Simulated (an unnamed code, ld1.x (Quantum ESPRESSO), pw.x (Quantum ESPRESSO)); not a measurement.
**What a changed setting does to a pw.x run (diamond Tl)**

Potential: PAW, ld1.x (Quantum ESPRESSO) 7.5, LDA (PW92); core [Xe] 4f14, reference 5d10 6s2 6p0; waves: 6s (bound): rcut 1.80, rcutus 2.35 bohr; 6s channel at 2.65 Ry: rcut 1.80, rcutus 2.35 bohr; 6p (bound, empty): rcut 2.00, rcutus 2.50 bohr; 6p channel at -0.3 Ry: rcut 2.00, rcutus 2.50 bohr; 5d (bound): rcut 2.10, rcutus 2.35 bohr; 5d channel at 0.9 Ry: rcut 2.10, rcutus 2.35 bohr; local part: all-electron potential smoothed inside 2.45 bohr (lloc = -2); core correction: Bessel-smoothed model core inside 1.10 bohr; augmentation: GAUSS, radius 1.70 bohr.

The reference run (k-mesh 8³, cutoffs 45/360 Ry, Fermi–Dirac 0.01 Ry, mixing_beta 0.4, conv_thr 1e-9, no spin) gives 0.30 GPa at 38.500 Å³/atom, where all-electron LAPW gives 0.05 GPa. This run, with its own iteration cap, changes ecutrho/ecutwfc to 1, a wrong or extreme entry chosen on purpose.

```
&control
  calculation='scf', prefix='x', pseudo_dir='./', outdir='./tmp', tstress=.true., disk_io='none'
/
&system
  ibrav=0, nat=2, ntyp=1, ecutwfc=45, ecutrho=45, nbnd=22,
  occupations='smearing', smearing='fd', degauss=0.01
/
&electrons
  conv_thr=1e-09, mixing_beta=0.4, electron_maxstep=70
/
ATOMIC_SPECIES
Tl 1.0 Tl.UPF
CELL_PARAMETERS angstrom
  0.00000000 3.37665671 3.37665671
  3.37665671 0.00000000 3.37665671
  3.37665671 3.37665671 0.00000000
ATOMIC_POSITIONS crystal
Tl 0.0000 0.0000 0.0000
Tl 0.2500 0.2500 0.2500
K_POINTS automatic
8 8 8 0 0 0
```

```bash
pw.x < Tl.scf.in > Tl.scf.out
```

Question: How does the run end?

Answer: It stops with "set_cutoff: ecutrho <= ecutwfc?!?".

```
Error in routine set_cutoff (1):
     ecutrho <= ecutwfc?!?
```

The run took about 0.1 s on one core of a shared host (Neoverse-V2, 96 threads, 742 GiB, load 17).
